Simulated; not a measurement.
Level of theory: DFT PBE, scalar-relativistic, plane waves, PAW. Settings: cutoff 420 eV, Γ-centred meshes spaced at most about 0.3 Å⁻¹, and about 0.25 Å⁻¹ or finer for metals (2π included), Gaussian smearing. No spin polarisation.

Each guess is relaxed in cell and atoms at zero pressure, on a coarse mesh first where it starts far from rest and then on a converged one. The steps can't lower the symmetry of the start, but it can rise. Energies are static (0 K, no zero-point motion).

Two unrelaxed guesses for RuC₅:

Guess 1.

```
CELL_PARAMETERS angstrom
4.46922 0.00000 0.00000
-2.23461 3.87046 0.00000
0.00000 0.00000 5.07229
ATOMIC_POSITIONS crystal
Ru 0.00000 0.00000 0.50000
C 0.50000 0.00000 0.50000
C 0.00000 0.50000 0.50000
C 0.50000 0.50000 0.50000
C 0.00000 0.00000 0.14893
C 0.00000 0.00000 0.85107
```

Guess 2.

```
CELL_PARAMETERS angstrom
4.08816 0.00000 0.00000
0.00000 4.08816 0.00000
0.00000 0.00000 4.59563
ATOMIC_POSITIONS crystal
Ru 0.00000 0.00000 0.50000
C 0.73753 0.73753 0.50000
C 0.26247 0.26247 0.50000
C 0.26247 0.73753 0.50000
C 0.73753 0.26247 0.50000
C 0.00000 0.00000 0.00000
```

**Question.** Where do they end, and which end is lower?

**Answer.** Guess 2 ends lower, by 0.99 eV/atom. Guess 1: P6/mmm at 14.6 Å³/atom → P6/mmm at 12.8 Å³/atom; Guess 2: P4/mmm at 12.8 Å³/atom → P4/mmm at 12.4 Å³/atom. Counting C atoms around Ru (those within 1.25 times the shortest such distance or 1.15 times the sum of covalent radii), the end of guess 1 has Ru 8 and the end of guess 2 has Ru 6. The end of guess 1 holds C–C pairs (shortest 1.24 Å); the end of guess 2 holds C–C units of three or more atoms (shortest 1.46 Å). End of guess 1. Conventional cell: a = 4.035 Å, c = 5.468 Å. Ru is surrounded by 8 C at 2.02–2.11 Å; C on a site of symmetry mmm is surrounded by 4 C at 2.02 Å and 2 Ru at 2.02 Å; C on a site of symmetry 6mm is surrounded by 1 C at 1.24 Å and 1 Ru at 2.11 Å. End of guess 2. Conventional cell: a = 4.385 Å, c = 3.873 Å. Ru has 2 C at 1.94 Å and 4 C at 2.07 Å; C on a site of symmetry m2m is surrounded by 2 C at 1.46 Å, 1 Ru at 2.07 Å and 1 C at 2.07 Å; C on a site of symmetry 4/mmm is surrounded by 2 Ru at 1.94 Å.

Ends held by symmetry can be saddle points. Even the lowest of the cells shown lies +1.50 eV/atom against the elements. Some candidate types were left out of the draw beforehand, so a known form may be missing.
